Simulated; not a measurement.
Computed with DFT PBE, scalar-relativistic, plane waves, PAW. Settings: cutoff 420 eV, Γ-centred meshes spaced at most about 0.3 Å⁻¹, and about 0.25 Å⁻¹ or finer for metals (2π included), Gaussian smearing. Spin is collinear.

All energies are static (0 K, no zero-point motion).

Two forms of VH4 were relaxed alike.

1. (parallel moments up to 0.7 μB) Space group Imma (No. 74), orthorhombic, a = 3.360 Å, b = 3.677 Å, c = 9.558 Å. V has 9 H at 1.73–1.95 Å; around H on a site of symmetry mm2 lie 3 V at 1.84–1.95 Å and 8 H at 2.09–2.20 Å; around H on a site of symmetry 2 lie 3 H at 1.68–1.72 Å, 2 V at 1.73 Å, 1 H at 1.96 Å and 4 H at 2.15–2.17 Å; H on a second site of symmetry mm2 has 2 V at 1.78 Å and 6 H at 2.09–2.17 Å.

2. (parallel moments up to 0.9 μB) Space group Im-3m (No. 229), cubic, a = 4.109 Å. V is surrounded by 8 H at 1.78 Å; H has 2 V at 1.78 Å and 6 H at 2.05 Å.

Task: Which is lower in energy, and by how much?

Result: Cell 1 is lower, by 285 meV/atom. Cell 1 has space group Imma (No. 74), 5.9 Å³/atom and no gap on its mesh; cell 2 has space group Im-3m (No. 229), 6.9 Å³/atom and no gap. Counting H atoms around V (those within 1.25 times the shortest such distance or 1.15 times the sum of covalent radii, 1.27 where that leaves under three), cell 1 has V 9 and cell 2 has V 8. The denser one is the lower, and pressure would at first widen the difference. Even the lower one lies +0.15 eV/atom against the reference forms of the elements (uncorrected), a margin that errors in the energy of the gaseous reference can exceed. Origin: cell 1, invented, then shaken at random and relaxed again; cell 2, invented.

With hydrogen, zero-point motion can shift such differences by 10 meV/atom or more. Another magnetic order may lie lower. Cells relaxed within their symmetry can be saddle points.
